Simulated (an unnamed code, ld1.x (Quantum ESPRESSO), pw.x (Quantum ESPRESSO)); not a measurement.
**Hf: does the TM potential hold in the solid?**

- Element: hafnium (Hf)
- Generator: ld1.x (Quantum ESPRESSO) 7.5
- Type: norm-conserving Troullier–Martins (Kleinman–Bylander form)
- Functional: PBE
- Relativity: scalar-relativistic
- Frozen core: [Xe] 4f14
- Valence charge: 4
- Reference configuration: 5d2 6s1 6p1
- Partial waves: 6p (bound): rc 4.20 bohr; 5d (bound): rc 1.95 bohr; 6s (bound): rc 3.05 bohr
- Local potential: the s channel
- Core correction: none

Crystal test: fcc Hf in pw.x 7.5, no spin, 13³ k-points, Fermi–Dirac smearing 0.01 Ry, cutoffs 40/160 Ry. The reference is all-electron LAPW (unnamed code) with the same functional, mesh and smearing; V0 and B0 come from Birch–Murnaghan fits to the pressures at five volumes. Errors are pseudo minus all-electron; Δ is the rms difference of the E(V) curves that follow from these fits, minima aligned, over ±6 % about the mean V0. Mesh and smearing are coarse, so the numbers serve the comparison and aren't converged zero-temperature values; the lattice is a test structure that the element need not adopt.

| V (Å³/atom) | P all-electron (GPa) | P pseudo (GPa) |
| --- | --- | --- |
| 21.547 | 5.40 | 10.64 |
| 22.114 | 2.43 | 7.41 |
| 22.681 | -0.23 | 4.50 |
| 23.248 | -2.62 | 1.88 |
| 23.815 | -4.76 | -0.48 |

All-electron: a0 = 4.490 Å (V0 = 22.63 Å³/atom), B0 = 101.6 GPa.

Pseudopotential: mean pressure error (GPa): +4.75; a0 (Å): 4.559; a0 error (%): +1.54; B0 error (%): -5.6; Δ (meV/atom): 22.9. The largest radius (4.20 bohr) exceeds half the bond length (3.00 bohr), so the spheres overlap, which is one possible source of error among others. This is a poor potential for the solid.

Q: At the middle volume, how do free energy and pressure move when the wave cutoff is lowered (ecutrho kept at four times it)?

A:

```json
{"cutoff (Ry)": "18", "shift of F (meV/atom)": "+519.8", "shift of P (GPa)": "-11.38"}
{"cutoff (Ry)": "24", "shift of F (meV/atom)": "+50.0", "shift of P (GPa)": "-2.21"}
{"cutoff (Ry)": "32", "shift of F (meV/atom)": "+0.7", "shift of P (GPa)": "-0.06"}
```

The run at the middle volume (84 k-points, 8 iterations) took about 5.2 s on one core of a shared host (Neoverse-V1, 32 threads, 247 GiB, load 49).
